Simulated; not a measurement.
# KMnF3, relaxation

The command:

```bash
dft run input.yaml --threads 2 --pin off --max-ram 4096MiB --backend cpu --events-out ev --progress --plain --runs-dir out
```

input.yaml:

```yaml
crystal:
  lattice:
    - [4.217291, -0.000596, 0.008566]
    - [-0.000596, 4.179259, 0.037598]
    - [0.008566, 0.037598, 4.241113]
  atoms:
    - { symbol: Mn, position: [0.537183, 0.526319, 0.496932] }
    - { symbol: F, position: [0.999088, 0.544445, 0.523596] }
    - { symbol: F, position: [0.473072, 0.01012, 0.514899] }
    - { symbol: F, position: [0.46778, 0.525826, 0.988173] }
    - { symbol: K, position: [0.996352, 0.013872, 0.017604] }
kpoints:
  mp_grid: { grid: [4, 4, 4], shift: [0.5, 0.0, 0.5] }
magnetization:
  spin_polarized: true
scf:
  occupations: { method: gaussian, width: 0.2915 }
  lower_state_search: "off"
hamiltonian:
  pseudopotentials: { kind: paw }
  xc: r2scan
basis:
  ecutwfc: 500
  fft_grid_basis: typed
relax:
  max_steps: 60
  f_tol: 0.03
output:
  forces: true
  stress: true
  eigenvalues: true
  bader: false
  populations: true
  elf: true
  write_potential: true
  volumetric_format: npy
  dos:
    e_range: [-12, 8]
    de: 0.05
    projected: { site_lists: { F: [F], K: [K], Mn: [Mn] } }
  write_density: true
checkpoint:
  read: saved_state
```

Origin of the cell: a strained cell with displaced atoms, so it need not be a known compound.

The saved state is a converged single point of the same cell, with its larger moments on Mn1 up.

Excerpt of the output:

```
Warning: output.stress: scf.convergence.dr2_threshold = 1e-7 eV (the SCF's general default) is looser than the 5e-10 eV advised for a printed stress (1e-10 eV for each atom of the cell: 5). W […]
band count auto-derived: 30 (N_el = 45.0; filled up to band 23; 28 by the electrons, moments and atoms)
Pseudopotentials: kind: paw
Pseudopotential: Mn, paw, valence charge 15, recommended cutoff 500 eV (meta_gga), Mn.paw
Pseudopotential: F, paw, valence charge 7, recommended cutoff 500 eV (meta_gga), F.paw
Pseudopotential: K, paw, valence charge 9, recommended cutoff 500 eV (meta_gga), K.paw
Functional definition: r2SCAN
  exchange = r2scan_x(k0 = k0, k1 = k1, a1 = a1)
  correlation = r2scan_c
Crystal: 5 atoms, lattice volume = 74.744 Å³
Basis set: ecut = 500 eV, 1899 PW (Γ), exchange–correlation on 128×128×128 points (64 copies of the dense FFT grid, shifted against one another)
[… 14 lines left out …]
Initial density: read from a saved state, or passed on in memory by an earlier SCF of this step, an earlier step, the calling program or the single point that the run made first
Functional: x = r2scan, c = r2scan; τ floored in thin density (d = 2e-4 eV/Å³)
SCF iter   1: F=-7881.761527 eV  HF=-7881.828458 eV  Δρ=6.49e-3  dr2=4.73e-3  dr2_τ=4.36e-2  dr2_m=8.54e-3  M=5.000 μB ∫|m|=5.022 μB
SCF iter   2: F=-7881.774885 eV  HF=-7881.697851 eV  Δρ=4.59e-3  dr2=2.26e-3  dr2_τ=1.04e-2  dr2_m=4.36e-3  M=5.000 μB ∫|m|=5.015 μB
SCF iter   3: F=-7881.777600 eV  HF=-7881.764389 eV  Δρ=2.19e-3  dr2=4.69e-4  dr2_τ=7.34e-4  dr2_m=1.00e-3  M=5.000 μB ∫|m|=5.013 μB
SCF iter   4: F=-7881.778270 eV  HF=-7881.778377 eV  Δρ=3.89e-4  dr2=2.07e-4  dr2_τ=5.98e-6  dr2_m=5.74e-6  M=5.000 μB ∫|m|=5.011 μB
SCF iter   5: F=-7881.778363 eV  HF=-7881.778385 eV  Δρ=1.85e-4  dr2=4.36e-5  dr2_τ=8.35e-7  dr2_m=2.83e-6  M=5.000 μB ∫|m|=5.012 μB
SCF iter   6: F=-7881.778378 eV  HF=-7881.778387 eV  Δρ=1.18e-4  dr2=1.72e-5  dr2_τ=3.14e-7  dr2_m=1.29e-6  M=5.000 μB ∫|m|=5.012 μB
SCF iter   7: F=-7881.778385 eV  HF=-7881.778387 eV  Δρ=6.10e-5  dr2=4.38e-6  dr2_τ=8.03e-8  dr2_m=3.78e-7  M=5.000 μB ∫|m|=5.012 μB
SCF iter   8: F=-7881.778387 eV  HF=-7881.778387 eV  Δρ=2.28e-5  dr2=6.28e-7  dr2_τ=1.14e-8  dr2_m=4.35e-8  M=5.000 μB ∫|m|=5.012 μB
SCF iter   9: F=-7881.778387 eV  HF=-7881.778387 eV  Δρ=9.23e-6  dr2=1.08e-7  dr2_τ=1.94e-9  dr2_m=9.07e-9  M=5.000 μB ∫|m|=5.012 μB
SCF iter  10: F=-7881.778387 eV  HF=-7881.778387 eV  Δρ=3.69e-7  dr2=2.60e-10  dr2_τ=5.63e-12  dr2_m=3.01e-11  M=5.000 μB ∫|m|=5.012 μB
relax step   1: F+E_penalty+E_count = -7881.778387 eV  Δ(F+E_penalty+E_count) = +0.000e0 eV  max|allowed force component| = 1.401e0 eV/Å  Δτ_max = 0.0000 Å  (10 SCF iters, accepted)
relax step   2: F+E_penalty+E_count = -7881.899980 eV  Δ(F+E_penalty+E_count) = -1.216e-1 eV  max|allowed force component| = 8.727e-1 eV/Å  Δτ_max = 0.1951 Å  (7 SCF iters, dr2 threshold 1.00e-4 eV, accepted)
relax step   3: F+E_penalty+E_count = -7881.980605 eV  Δ(F+E_penalty+E_count) = -8.062e-2 eV  max|allowed force component| = 3.009e-2 eV/Å  Δτ_max = 0.1531 Å  (7 SCF iters, dr2 threshold 4.76e-5 eV, accepted)
relax step   4: F+E_penalty+E_count = -7881.980608 eV  Δ(F+E_penalty+E_count) = -3.153e-6 eV  max|allowed force component| = 2.990e-2 eV/Å  Δτ_max = 0.0000 Å  (4 SCF iters, accepted)
SCF 5 converged in 2 iterations: F = -7881.980608 eV  dr2 = 5.18e-9
SCF converged after 2 iterations
Magnetization: 5.0000 μB (25.0000 up, 20.0000 down)
Absolute magnetization: 5.0113 μB (∫|ρ↑−ρ↓|, with the PAW one-centre terms)
Spin contamination: 0.0037 ħ² per cell (⟨S²⟩ above its minimum at these occupations)
Per-site moments (μB) at R_I (Å): [(4.223794, 0.861528), (0.068185, 0.867454), (0.069561, 0.861528), (0.067412, 0.873937), (-0.000454, 1.210040)]
Free energy (F): -7881.980608 eV
Harris-Foulkes:  -7881.980608 eV  (|F-HF|=1.21e-9)
Internal energy: -7881.980608 eV  (E = F + TS)
E sigma→0 (E₀):  -7881.980608 eV
Fermi energy:    7.859428 eV
--- Per-component energies (eV) ---
  E_band       = -574.098252
  E_kinetic    = 1177.199449
  E_local      = -4994.524755  (includes V_loc(G=0)·N_el)
  E_nonlocal   = 490.968065
  E_hartree    = 1981.004387
  E_xc         = -478.800659
  E_vxc        = -692.764967  (∫ρ·V_xc dr)
  E_paw        = -2718.255949  (= ΣΔE_a)
  E_vpaw       = -564.979310  (= ΣTr[D̂ρ^β])
  E_aug_tail   = 0.003099  (compensation charges beyond the density's cutoff)
  E_vtau       = 47.989582  (kinetic-family band-sum trace: ∫τ·v_τ [+ j·A + Jᵃ·Aᵃ] dr)
  E_ewald      = -3339.000842
  E_core_change = -0.573403  (= ΣΔE_core)
  E_smearing   = -0.000000  (= −TS)
  Σ components = -7881.980608   (vs F -7881.980608, Δ=0.00e0)
--- Forces (eV/Å), atoms counted from 1 ---
  atom   1  Mn    -0.019083     0.010772     0.002736
  atom   2  F     -0.004822    -0.000522     0.001565
  atom   3  F      0.030067    -0.011299    -0.001039
  atom   4  F      0.016509     0.002784    -0.012761
  atom   5  K     -0.021829    -0.001136     0.010422
  max |Σ_I F_I| component: 9.24e-4 eV/Å
--- Stress (GPa, compression-positive) ---
       -1.348143       0.009644      -0.105575
        0.009644      -0.619538      -0.435259
       -0.105575      -0.435258      -1.792118
  P = ⅓ Tr σ = -1.2533 GPa (-12.533 kbar)
--- Relaxed structure (4 steps of the walk, 4 accepted, 0 SCFs on fresh bases) ---
  F+E_penalty+E_count = -7881.980608 eV   max|allowed force component| = 2.990e-2 eV/Å
  atoms:
    - { symbol: Mn, position: [0.495886, 0.523987, 0.508350] }
    - { symbol: F, position: [0.994526, 0.524649, 0.508621] }
    - { symbol: F, position: [0.488221, 0.024306, 0.509326] }
    - { symbol: F, position: [0.492663, 0.523602, 1.008854] }
    - { symbol: K, position: [1.002180, 0.024037, 0.006054] }
--- Löwdin populations: 5 sites ---
  site symbol       q [e]    m [muB]
     0     Mn     13.5605     4.7481
     1      F      7.7067     0.0774
     2      F      7.7024     0.0798
     3      F      7.7092     0.0759
     4      K      8.1686     0.0013
  spilling = 0.003390 (of n_electrons = 45.000000)
```

Before:

Space group P1 (No. 1); the run's cell has a = 4.217 Å, b = 4.179 Å, c = 4.241 Å, α = 88.98°, β = 89.77°, γ = 90.02°. Shortest distances: F–Mn 1.95 Å, F–F 2.79 Å, F–K 2.85 Å, K–Mn 3.44 Å.

After:

Space group P1 (No. 1); the run's cell has a = 4.217 Å, b = 4.179 Å, c = 4.241 Å, α = 88.98°, β = 89.77°, γ = 90.02°. Shortest distances: F–Mn 2.09 Å, F–K 2.93 Å, F–F 2.95 Å.

```
Free energy lowered by                                  : 40.4 meV/atom
Final pressure                                          : -1.25 GPa
Relaxation steps listed                                 : 4
Site moments at the end (small spheres, which read low) : Mn1 +4.2 μB
Total moment                                            : 5.00 μB
```

Caveats: the SCF threshold is looser than advised for a stress; wide smearing.

It ran for 68 s on 2 threads of AMD EPYC 7B13 (Zen 3), with other jobs on the host, peak memory 0.66 GiB, from a saved density.
